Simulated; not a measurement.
Level of theory: DFT PBE, scalar-relativistic, plane waves, PAW. Settings: cutoff 420 eV, Γ-centred meshes spaced at most about 0.3 Å⁻¹, and about 0.25 Å⁻¹ or finer for metals (2π included), Gaussian smearing. No spin polarisation.

All energies are static (0 K, no zero-point motion).

Question: Which of these relaxed structures of Si5P2 is the lowest in energy?
A.

Space group P-3m1 (No. 164). a = 3.686 Å, b = 3.686 Å, c = 26.481 Å, α = 90.00°, β = 90.00°, γ = 120.00°
```
atom  site  symmetry       x       y       z
  Si    2d       3m. 0.6667  0.3333  0.8948
  Si    2d       3m. 0.3333  0.6667  0.0164
  Si    2d       3m. 0.6667  0.3333  0.3338
  Si    2c       3m. 0.0000  0.0000  0.4554
  Si    2d       3m. 0.6667  0.3333  0.4226
   P    2c       3m. 0.0000  0.0000  0.8586
   P    2d       3m. 0.3333  0.6667  0.2975
```

B.

Space group Cmm2 (No. 35). a = 6.602 Å, b = 7.811 Å, c = 5.380 Å, α = 90.00°, β = 90.00°, γ = 90.00°
| atom | site | symmetry | x | y | z |
| --- | --- | --- | --- | --- | --- |
| Si | 2b | mm2 | 0.5000 | 0.0000 | 0.0221 |
| Si | 4d | .m. | 0.8080 | 0.0000 | 0.7546 |
| Si | 4c | ..2 | 0.2500 | 0.2500 | 0.5070 |
| P | 4e | m.. | 0.5000 | 0.7468 | 0.2274 |

C.

Space group R-3m:H (No. 166). a = 3.778 Å, b = 3.778 Å, c = 32.521 Å, α = 90.00°, β = 90.00°, γ = 120.00°
```tsv
atom	site	symmetry	x	y	z
Si	6c	3m	0.0000	0.0000	0.2284
Si	6c	3m	0.3333	0.6667	0.1303
Si	3a	-3m	0.0000	0.0000	0.0000
P	6c	3m	0.0000	0.0000	0.2978
```

Answer: A. The next of these, C, lies 44 meV/atom higher. Counting Si atoms around P (those within 1.25 times the shortest such distance or 1.15 times the sum of covalent radii; a plus sign parts nearer from farther groups): A has P 3; C has P 1+3; B has P 3. A holds Si–Si nets (shortest 2.30 Å); C holds Si–Si nets (shortest 2.33 Å); B holds Si–Si nets (shortest 2.39 Å). All come from invented guesses.

No dispersion correction is applied, so the spacing and binding between layers, chains or molecules are poorly described (P-3m1), and this can change margins and order among such cells. Cells relaxed within their symmetry can be saddle points. Some candidate types were left out of the draw beforehand, so a known form may be missing.
